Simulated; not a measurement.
Ge3N: from a trial structure to a relaxed crystal

The calculation used DFT PBE, scalar-relativistic, plane waves, PAW. Cutoff 420 eV, Γ-centred k mesh, Gaussian smearing, no spin polarisation in the final step.

The start puts Ge3N on the sites of a reported K3N cell (P6_3/mcm, No. 193), with Ge in place of K, at a guessed volume.

```yaml
crystal:
  lattice:
    - [5.77532, 0.00000, 0.00000]
    - [-2.88766, 5.00157, 0.00000]
    - [0.00000, 0.00000, 5.62275]
  atoms:
    - { symbol: Ge, position: [0.26000, 0.00000, 0.25000] }
    - { symbol: Ge, position: [0.26000, 0.26000, 0.75000] }
    - { symbol: Ge, position: [0.00000, 0.26000, 0.25000] }
    - { symbol: Ge, position: [0.74000, 0.00000, 0.75000] }
    - { symbol: Ge, position: [0.74000, 0.74000, 0.25000] }
    - { symbol: Ge, position: [0.00000, 0.74000, 0.75000] }
    - { symbol: N, position: [0.00000, 0.00000, 0.00000] }
    - { symbol: N, position: [0.00000, 0.00000, 0.50000] }
```

Cell and atoms relax at zero pressure; the relaxation can't lower the symmetry of the start. After a coarse first stage the cell is made exact in the group found at 0.06 Å.

Formation energies are uncorrected and refer to the elements' standard structures at the same level (N₂ as a molecule).

Question: Describe the relaxed structure.

Answer: It keeps P6_3/mcm (No. 193). Conventional cell: a = 5.137 Å, c = 5.723 Å. Ge has 2 N at 2.25 Å; N is coordinated by 6 Ge at 2.25 Å and 2 N at 2.86 Å.

```cif
data_structure
_symmetry_space_group_name_H-M 'P6_3/mcm'
_symmetry_Int_Tables_number 193
_cell_length_a 5.1365
_cell_length_b 5.1365
_cell_length_c 5.7228
_cell_angle_alpha 90.000
_cell_angle_beta 90.000
_cell_angle_gamma 120.000
_cell_volume 130.76
loop_
_atom_site_label
_atom_site_type_symbol
_atom_site_symmetry_multiplicity
_atom_site_Wyckoff_symbol
_atom_site_fract_x
_atom_site_fract_y
_atom_site_fract_z
_atom_site_occupancy
Ge1 Ge 6 g 0.33898 0.00000 0.25000 1
N1 N 2 b 0.00000 0.00000 0.00000 1
```

Question: What are its volume, energy, density and gap?

Answer: The volume per atom is 16.35 Å³, the density is 5.89 g/cm³ and the energy over the elements is 0.70 eV/atom. The gap on the 12×12×8 mesh is 0 eV (a metal).

The final run used a 12×12×8 mesh on its 8-atom cell and 0.10 eV smearing. The k mesh leaves about 4 meV/atom of noise in metals. A structure relaxed within its symmetry needn't be a true minimum. The steps took about 5 core-minutes in all.